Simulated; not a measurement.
**Polymorphs of Ga4AsN3**

These are results of DFT PBE, scalar-relativistic, plane waves, PAW, not measurements. Settings: cutoff 420 eV, Γ-centred meshes spaced at most about 0.3 Å⁻¹, and about 0.25 Å⁻¹ or finer for metals (2π included), Gaussian smearing. No spin polarisation.

The zero of energy is the elements' standard structures at the same level (N₂ as a molecule); no fitted shifts are applied.

Temperature and zero-point effects are left out. The comparison covers the computed candidates alone. The zero gap of P-4m2, P-43m may come from the functional, which often closes small gaps. The reference form of As is held partly by dispersion forces, which this level lacks.

Invented guesses were relaxed alike, and ends that match in structure were merged. ΔE counts from the first row. Coordination counts As or N atoms around Ga (for each partner element, those within 1.25 times its shortest distance or 1.15 times the sum of covalent radii, where it is the nearest in units of that sum or under 1.3; a plus sign parts groups by distance over the sum of covalent radii). The ends were matched against large subsets of the Crystallography Open Database and the Materials Project, so a missing match doesn't prove that a structure is unreported.

| # | reached from | type and space group | atoms | Å³/atom | coordination | ΔE (meV/atom) | gap on mesh (eV) | in databases |
| --- | --- | --- | --- | --- | --- | --- | --- | --- |
| 1 | As and N ordered on zinc blende sites | P-4m2 (No. 115) | 8 | 14.2 | Ga 4 | 0 | 0.00 | no match |
| 2 | As and N ordered on zinc blende sites | P-43m (No. 215) | 8 | 14.3 | Ga 4 | 63 | 0.00 | no match |
| 3 | As and N ordered on rock salt sites | I4/mmm (No. 139) | 8 | 12.5 | Ga 2+4 | 602 | 0.00 | no match |

The lowest: Space group P-4m2 (No. 115), tetragonal, a = 3.424 Å, c = 9.706 Å. Ga on its first site is surrounded by 4 N at 2.01–2.02 Å; around Ga on its second site lie 2 N at 2.02 Å and 2 As at 2.38 Å; As has 4 Ga at 2.38 Å; N on a site of symmetry -4m2 has 4 Ga at 2.01 Å; N on a site of symmetry 2mm is surrounded by 4 Ga at 2.02 Å. Its energy over the elements is −0.19 eV/atom. A negative formation energy is needed for stability but isn't enough: competing phases decide. An observed structure of this formula, if there is one, may be missing.

```
Ga As N
1.0
     3.42402    0.00000    0.00000
     0.00000    3.42402    0.00000
     0.00000    0.00000    9.70572
Ga As N
4 1 3
Direct
  0.50000 0.00000 0.89093
  0.00000 0.50000 0.10907
  0.50000 0.00000 0.32989
  0.00000 0.50000 0.67011
  0.00000 0.00000 0.50000
  0.00000 0.00000 0.00000
  0.50000 0.50000 0.21862
  0.50000 0.50000 0.78138
```

The second: Space group P-43m (No. 215), cubic, a = 4.860 Å. Around Ga lie 3 N at 2.05 Å and 1 As at 2.30 Å; around As lie 4 Ga at 2.30 Å; around N lie 4 Ga at 2.05 Å. Counting As or N atoms around Ga, the first and the second both have Ga 4. Cells relaxed within their symmetry can be saddle points. Some types were kept out of the candidates beforehand, so the set may lack a known form.
